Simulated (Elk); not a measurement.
# Band table of a virtual crystal with nuclear charges 47.50, 8.50

```
cell (Å)
  0.0000 2.4647 2.4647
  2.4647 0.0000 2.4647
  2.4647 2.4647 0.0000
atom  nuclear charge  fractional position
  1  47.50  0.0000 0.0000 0.0000
  2  8.50  0.2500 0.2500 0.2500
```

The cell is a prototype at a set volume, not relaxed; it needn't be the stable phase.

All numbers are PBE results (scalar-relativistic) from Elk 11.2.3 (with local patches), with a Γ-centred 11×11×11 k mesh, Fermi–Dirac smearing of 0.027 eV, R·Kmax = 7.5, lmax = 8, sphere radii Z=47.50 1.92, Z=8.50 1.92 bohr, no spin polarisation. Methods: all-electron APW+lo with Dirac cores.

This run: nuclear charges 47.5 and 8.5.

Fractional nuclear charges stand for the mean of neighbouring elements (virtual-crystal approximation).

Elk's basis wasn't converged run by run.

Path points, in fractions of the reciprocal vectors: Γ (0.000, 0.000, 0.000), X (-0.500, -0.500, 0.000), U (-0.375, -0.375, 0.250), K (-0.375, 0.000, 0.375), L (0.000, 0.000, 0.500), W (-0.500, -0.250, 0.250). The distance column jumps between branches of the path. Levels in eV from the Fermi level; bands 4 to 13, counted from the lowest band of the run. The gap is zero.

```
# k(1/Å) point b4 b5 b6 b7 b8 b9 b10 b11 b12 b13
0.000 Γ -19.99 -5.92 -5.92 -5.92 -3.73 -3.73 -0.36 -0.05 -0.05 -0.05
0.182 - -19.97 -5.95 -5.88 -5.88 -3.76 -3.72 -0.57 -0.12 -0.12 0.30
0.364 - -19.93 -6.02 -5.77 -5.77 -3.85 -3.69 -0.83 -0.33 -0.33 0.96
0.546 - -19.87 -6.07 -5.59 -5.59 -3.95 -3.64 -1.12 -0.66 -0.66 1.82
0.728 - -19.81 -6.09 -5.34 -5.34 -4.03 -3.58 -1.49 -1.07 -1.07 2.84
0.910 - -19.75 -6.06 -5.07 -5.07 -4.01 -3.53 -1.89 -1.50 -1.50 3.94
1.093 - -19.72 -6.03 -4.83 -4.83 -3.93 -3.49 -2.28 -1.84 -1.84 4.99
1.275 X -19.70 -6.03 -4.73 -4.73 -3.86 -3.48 -2.45 -1.98 -1.98 5.56
1.425 - -19.70 -5.99 -4.77 -4.71 -3.81 -3.50 -2.64 -1.95 -1.91 5.72
1.575 - -19.70 -5.90 -4.87 -4.64 -3.67 -3.55 -3.05 -1.94 -1.74 6.14
1.725 U -19.71 -5.79 -5.01 -4.47 -3.77 -3.62 -3.24 -1.99 -1.49 6.69
2.506 K -19.71 -5.79 -5.01 -4.47 -3.77 -3.62 -3.24 -1.99 -1.49 6.69
2.675 - -19.72 -5.68 -5.19 -4.49 -3.97 -3.71 -3.02 -2.03 -1.19 6.43
2.844 - -19.75 -5.61 -5.35 -4.99 -3.77 -3.68 -2.74 -1.91 -0.88 5.21
3.013 - -19.79 -5.58 -5.50 -5.43 -3.84 -3.58 -2.34 -1.58 -0.62 3.94
3.182 - -19.83 -5.74 -5.64 -5.61 -3.85 -3.63 -1.84 -1.13 -0.40 2.75
3.351 - -19.89 -5.90 -5.75 -5.70 -3.84 -3.70 -1.36 -0.68 -0.24 1.71
3.520 - -19.94 -5.94 -5.84 -5.80 -3.79 -3.72 -0.92 -0.32 -0.13 0.86
3.689 - -19.97 -5.93 -5.90 -5.89 -3.75 -3.73 -0.58 -0.12 -0.07 0.25
3.858 Γ -19.99 -5.92 -5.92 -5.92 -3.73 -3.73 -0.36 -0.05 -0.05 -0.05
4.042 - -19.97 -5.93 -5.89 -5.89 -3.74 -3.74 -0.62 -0.09 -0.09 0.28
4.226 - -19.93 -5.93 -5.82 -5.82 -3.76 -3.76 -1.09 -0.20 -0.20 0.97
4.410 - -19.88 -5.83 -5.72 -5.72 -3.75 -3.75 -1.72 -0.37 -0.37 1.90
4.594 - -19.82 -5.64 -5.64 -5.60 -3.70 -3.70 -2.45 -0.58 -0.58 3.00
4.778 - -19.78 -5.59 -5.59 -5.28 -3.63 -3.63 -3.11 -0.74 -0.74 4.12
4.962 L -19.77 -5.57 -5.57 -5.07 -3.60 -3.60 -3.44 -0.81 -0.81 4.85
5.112 - -19.77 -5.58 -5.54 -5.05 -3.61 -3.58 -3.44 -0.93 -0.85 5.01
5.262 - -19.75 -5.58 -5.46 -4.95 -3.67 -3.56 -3.40 -1.21 -0.94 5.47
5.412 - -19.74 -5.60 -5.36 -4.76 -3.78 -3.52 -3.31 -1.60 -1.08 6.06
5.563 - -19.72 -5.63 -5.23 -4.58 -3.89 -3.46 -3.21 -2.04 -1.23 6.58
5.713 - -19.71 -5.66 -5.05 -4.62 -3.84 -3.31 -3.13 -2.50 -1.36 6.98
5.863 W -19.70 -5.67 -4.84 -4.81 -3.78 -3.13 -3.04 -2.85 -1.40 7.18
6.022 - -19.70 -5.74 -4.83 -4.79 -3.71 -3.34 -3.00 -2.61 -1.45 6.84
6.182 - -19.70 -5.87 -4.79 -4.76 -3.61 -3.59 -2.87 -2.30 -1.60 6.22
6.341 - -19.70 -5.99 -4.75 -4.74 -3.80 -3.51 -2.63 -2.07 -1.82 5.74
6.500 X -19.70 -6.03 -4.73 -4.73 -3.86 -3.48 -2.45 -1.98 -1.98 5.56
```

Timing: the Elk run behind this (2 atoms in its input) took 87 s on one thread of Arm Neoverse N1. The command was `OMP_NUM_THREADS=1 elk`. The host was shared with other jobs.
